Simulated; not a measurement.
The elements of this relaxed trial crystal are hidden behind letters.

```
lattice vectors (Å)
  -2.1100    2.1100   14.8996
   2.1100   -2.1100   14.8996
   2.1100    2.1100  -14.8996
fractional positions
X 0.7992 0.7992 0.0000
X 0.2008 0.2008 0.0000
Z 0.6011 0.6011 0.0000
Z 0.0000 0.0000 0.0000
Z 0.3989 0.3989 0.0000
Q 0.2500 0.7500 0.5000
Q 0.6516 0.1516 0.5000
Q 0.0505 0.5505 0.5000
Q 0.4495 0.9495 0.5000
Q 0.8484 0.3484 0.5000
```

The calculation used DFT PBE, scalar-relativistic, plane waves, PAW. Settings of the last relaxation (10-atom cell): 420 eV, 12×12×12 k points, Gaussian smearing of 0.10 eV, no spin polarisation.

| Property | Result |
| --- | --- |
| Space group | I-4m2 (No. 119) |
| Conventional cell | a = 4.220 Å, c = 29.799 Å |
| Volume per atom | 26.53 Å³ |
| Density | 6.18 g/cm³ |
| Formation energy | −0.35 eV/atom |
| Gap on the 12×12×12 mesh of the 10-atom cell | 0.03 eV by band count, less than the smearing, so the run treats it as a metal |

Energies are uncorrected and count from the elements' standard states at the same level.

**Question.** X is a d-block element of period 5, Z is a d-block element of period 6 and Q is a p-block element of period 3. Which elements are they?

**Answer.** X = Cd, Z = Hg, Q = S, so the formula is Cd2Hg3S5. Density times volume gives a mean mass of 6.18 × 26.53/1.6605 = 98.7 u per atom, and this set has 98.7 u. Around Cd lie 4 S at 2.57 Å; Hg on a site of symmetry 2mm is surrounded by 4 S at 2.59 Å; S on a site of symmetry -4m2 has 4 Cd at 2.57 Å; 3 more sites not described. Other sets within the hints have nearly the same mass, so mass alone doesn't settle it; this one was computed.

These runs have no spin–orbit coupling, which can matter for Hg. A later test with randomly moved atoms came back to the same energy, though modes that don't fit the test's cell weren't probed.

Wall times with 10 atoms in the input, where recorded: PBE single point, 14 s; PBE cell relaxation (2 runs), 53 s to 5.2 min each. They ran on 4 threads of Intel Xeon at 2.7 GHz. Launch command: `dft run input.yaml --threads 4 --pin off --max-ram 8192MiB --backend cpu --events-out ev --progress --plain --runs-dir out`. Each time covers all that its run computed. The hosts were shared, and the program was a development build.
